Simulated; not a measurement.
CuI built on the zincblende prototype, relaxed with r2SCAN. Space group F-43m (No. 216), cubic; conventional cell a = 6.024 Å, 27.33 Å³ an atom. Around Cu lie 4 I at 2.61 Å; around I lie 4 Cu at 2.61 Å.

The axes x, y and z are those of this cell:
```yaml
crystal:
  lattice:
    - [0.00000, 3.01203, 3.01203]
    - [3.01203, 0.00000, 3.01203]
    - [3.01203, 3.01203, 0.00000]
  atoms:
    - { symbol: Cu, position: [0.00000, 0.00000, 0.00000] }
    - { symbol: I, position: [0.25000, 0.25000, 0.25000] }
```

Unstrained: PBE gives a direct gap of 1.173 eV at Γ. The r2SCAN gap is direct at Γ: 1.667 eV. With HSE06 the gap is 2.670 eV and direct, at Γ. Meshes: PBE 8×8×8, r2SCAN 8×8×8, HSE06 6×6×6. Strains are changes of length per length. After each strain the atoms were relaxed again with r2SCAN within the symmetry that the strain leaves, so tilts or polar shifts that break it weren't tested; points keep the names that they have in the unstrained zone. Calculated for a static, non-magnetic cell.

Problem. Estimate what uniaxial +1.54 % along x, other directions held does to the gap.

Solution. PBE: the gap goes from 1.173 to 1.123 eV (-0.050 eV); with r2SCAN the top three valence levels at Γ, degenerate before, become 2+1 from the top over 27 meV. r2SCAN: the gap goes from 1.667 to 1.613 eV (-0.054 eV). HSE06: the gap goes from 2.670 to 2.628 eV (-0.042 eV). The r2SCAN energy rises by 1.2 meV an atom.

Problem. Apply uniaxial -1.61 % along [111], other directions held. How far does the gap move, against the unstrained cell?

Solution. PBE: the gap goes from 1.173 to 1.202 eV (+0.029 eV); with r2SCAN the top three valence levels at Γ, degenerate before, become 1+2 from the top over 19 meV. r2SCAN: the gap goes from 1.667 to 1.701 eV (+0.034 eV). HSE06: the gap goes from 2.670 to 2.681 eV (+0.011 eV). The r2SCAN energy rises by 1.6 meV an atom.

Problem. One strain changed the r2SCAN stress by xx +1.25, yy +1.25, zz +1.25, xy -0.63, xz -0.63, yz -0.63 GPa (compression positive) and the gap by +0.034 eV (PBE), +0.039 eV (r2SCAN), +0.006 eV (HSE06). Which kind of strain was it, and roughly how large?

Solution. Epitaxial -2.22 % in the plane normal to [111], free normal strain +1.78 %. The pattern of the stress gives the kind; the size needs the stiffness, so it is an estimate.

Spin-orbit coupling is left out, which matters wherever the heavy atoms make up the band edges.

The meshes of the hybrids are coarse, so their gaps aren't converged to the digits shown.

The splittings at Γ are without spin-orbit coupling, which regroups them where it is of like size or larger.

Wall time of the runs with 2 atoms in the input: PBE single point (4 runs), 2 to 5.8 s each; r2SCAN single point (4 runs), 5.1 to 14 s each; HSE06 single point (4 runs), 43 s to 4.4 min each. They ran on 2 to 4 threads (processor not recorded). Launch command of the longest: `dft run input.yaml --threads 2 --pin off --max-ram 2211MiB --backend cpu --events-out ev --progress --plain --runs-dir out`. This isn't a like-for-like benchmark. The program was a development build.
